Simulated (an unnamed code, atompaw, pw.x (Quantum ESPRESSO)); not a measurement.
## Equation-of-state test of one PAW (atompaw) potential (magnesium (Mg))

```
Element                 : magnesium
Generator               : atompaw 4.2.0.5
Type                    : PAW
Functional              : PBE
Relativity              : scalar-relativistic
Frozen core             : [Ne]
Valence charge          : 2
Reference configuration : 3s2 3p0
Partial waves           : 3s (bound): rc 3.00 bohr; 3s channel at 0.5 Ry: rc 2.10 bohr; 3p (bound, empty): rc 3.00 bohr; 3p channel at 0.6 Ry: rc 3.00 bohr
Local potential         : bessel scheme, radius 2.20 bohr
Core correction         : smooth core density matched at 2.85 bohr
Augmentation charge     : besselshape compensation charge, radius 2.90 bohr; PAW radius 3.00 bohr; waves and projectors: custom polynom vanderbiltortho
```

Crystal test: fcc Mg in pw.x 7.5, no spin, 13³ k-points, Fermi–Dirac smearing 0.01 Ry, cutoffs 40/400 Ry. The lattice is a test structure that the element need not adopt, and mesh and smearing are coarse.

pw.x input:

```
&control
  calculation='scf', prefix='x', pseudo_dir='./', outdir='./tmp', tstress=.true., disk_io='low'
/
&system
  ibrav=0, nat=1, ntyp=1, ecutwfc=40, ecutrho=400, nbnd=8,
  occupations='smearing', smearing='fd', degauss=0.01
/
&electrons
  conv_thr=1e-09, mixing_beta=0.4, electron_maxstep=70
/
ATOMIC_SPECIES
Mg 1.0 Mg.UPF
CELL_PARAMETERS angstrom
  0.00000000 2.26363734 2.26363734
  2.26363734 0.00000000 2.26363734
  2.26363734 2.26363734 0.00000000
ATOMIC_POSITIONS crystal
Mg 0.0000 0.0000 0.0000
K_POINTS automatic
13 13 13 0 0 0
```

```bash
pw.x < Mg.scf.in > Mg.scf.out
```

Task: How does the run end?

Result: It converges; the pressure is 0.95 GPa against -0.07 GPa from all-electron LAPW. This is a poor potential for the solid. The log shows:

```
Message from routine setup:
     using ibrav=0 with symmetry is DISCOURAGED, use correct ibrav instead
     lattice parameter (alat)  =       6.0495  a.u.
     unit-cell volume          =     156.5479 (a.u.)^3
     number of electrons       =         2.00
     number of Kohn-Sham states=            8
     kinetic-energy cutoff     =      40.0000  Ry
     charge density cutoff     =     400.0000  Ry
     scf convergence threshold =      1.0E-09
     Exchange-correlation= SLA PW PBX PBC
     number of k points=    84  Fermi-Dirac smearing, width (Ry)=  0.0100
     iteration #  1     ecut=    40.00 Ry     beta= 0.40
     total energy              =     -33.61101124 Ry
     estimated scf accuracy    <       0.00335404 Ry
     iteration #  2     ecut=    40.00 Ry     beta= 0.40
     total energy              =     -33.61149630 Ry
     estimated scf accuracy    <       0.00131075 Ry
     iteration #  3     ecut=    40.00 Ry     beta= 0.40
     total energy              =     -33.61161802 Ry
     estimated scf accuracy    <       0.00000210 Ry
     iteration #  4     ecut=    40.00 Ry     beta= 0.40
     total energy              =     -33.61162025 Ry
     estimated scf accuracy    <       0.00000081 Ry
     iteration #  5     ecut=    40.00 Ry     beta= 0.40
     the Fermi energy is     3.6042 ev
!    total energy              =     -33.61162005 Ry
     estimated scf accuracy    <          9.7E-10 Ry
     smearing contrib. (-TS)   =      -0.00197419 Ry
     The total energy is F=E-TS. E is the sum of the following terms:
     one-electron contribution =       1.42302043 Ry
     hartree contribution      =       0.00309180 Ry
     xc contribution           =      -0.88221076 Ry
     ewald contribution        =      -2.14363360 Ry
     one-center paw contrib.   =     -32.00991373 Ry
     convergence has been achieved in   5 iterations
          total   stress  (Ry/bohr**3)                   (kbar)     P=        9.48
```

One of the runs behind this, made with atompaw, took 1.4 s of wall time on one thread of Intel Xeon 6975P-C. Launch command: `atompaw < Mg.input > Mg.log`. The host was shared with other jobs.
